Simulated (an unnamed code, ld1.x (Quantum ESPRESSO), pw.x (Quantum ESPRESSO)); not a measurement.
# Zr: does the TM potential hold in the solid?

ld1.x (Quantum ESPRESSO) 7.5 input, shortened:

```
&input
   title='Zr', zed=40., rel=1, dft='PBE', iswitch=3,
   config='[Kr] 4d2 5s2 5p0'
 /
 &inputp
   pseudotype=2, tm=.true., lloc=0,
   nlcc=.false.
 /
3
5P  2  1   0.00   0.00  3.60  3.60  0.0
4D  3  2   2.00   0.00  2.20  2.20  0.0
5S  1  0   2.00   0.00  2.60  2.60  0.0
 &test
   configts(1)='4d2 5s2 5p0'
 /
```

Atomic tests: cutoffs needed: 30 Ry and 35 Ry (the cutoffs (Ry, on a coarse ladder) from which the occupation-weighted sum of valence levels, in a spherical-Bessel basis at the reference potential, stays within 10 and 1 mRy of its value at 400 Ry); ghost test: no extra level below or beside the all-electron valence levels (p, d, s, f tested) (spherical-Bessel basis up to 400 Ry, 20 bohr box); largest excitation error: +298 meV (all-electron minus pseudo) for 4d1 5s0 5p0, out of 7 test configurations.

Crystal test: sc Zr in pw.x 7.5, no spin, 11³ k-points, Fermi–Dirac smearing 0.01 Ry, cutoffs 45/180 Ry. The reference is all-electron LAPW (unnamed code) with the same functional, mesh and smearing; V0 and B0 come from Birch–Murnaghan fits to the pressures at five volumes. Errors are pseudo minus all-electron; Δ is the rms difference of the E(V) curves that follow from these fits, minima aligned, over ±6 % about the mean V0. Mesh and smearing are coarse, so the numbers serve the comparison and aren't converged zero-temperature values; the lattice is a test structure that the element need not adopt.

```tsv
V (Å³/atom)	P all-electron (GPa)	P pseudo (GPa)
23.789	3.03	8.57
24.415	1.13	6.43
25.041	-0.56	4.51
25.667	-2.07	2.76
26.293	-3.42	1.19
```

All-electron: a0 = 2.917 Å (V0 = 24.83 Å³/atom), B0 = 65.9 GPa.

Pseudopotential: mean pressure error (GPa): +5.07. The pressure does not cross zero within the volumes sampled, so no fit is given. The largest radius (3.60 bohr) exceeds half the bond length (2.76 bohr), so the spheres overlap, which is one possible source of error among others. This is a poor potential for the solid.

Task: At the middle volume, how do free energy and pressure move when the wave cutoff is lowered (ecutrho kept at four times it)?

Result:

```
cutoff (Ry)  shift of F (meV/atom)  shift of P (GPa)
         20                 +803.5            -17.53
         27                  +69.4             -2.73
         36                   +1.3             -0.10
```

The run at the middle volume (56 k-points, 8 iterations) took about 4.3 s on one core of a shared host (Neoverse-V1, 64 threads, 495 GiB, load 11).
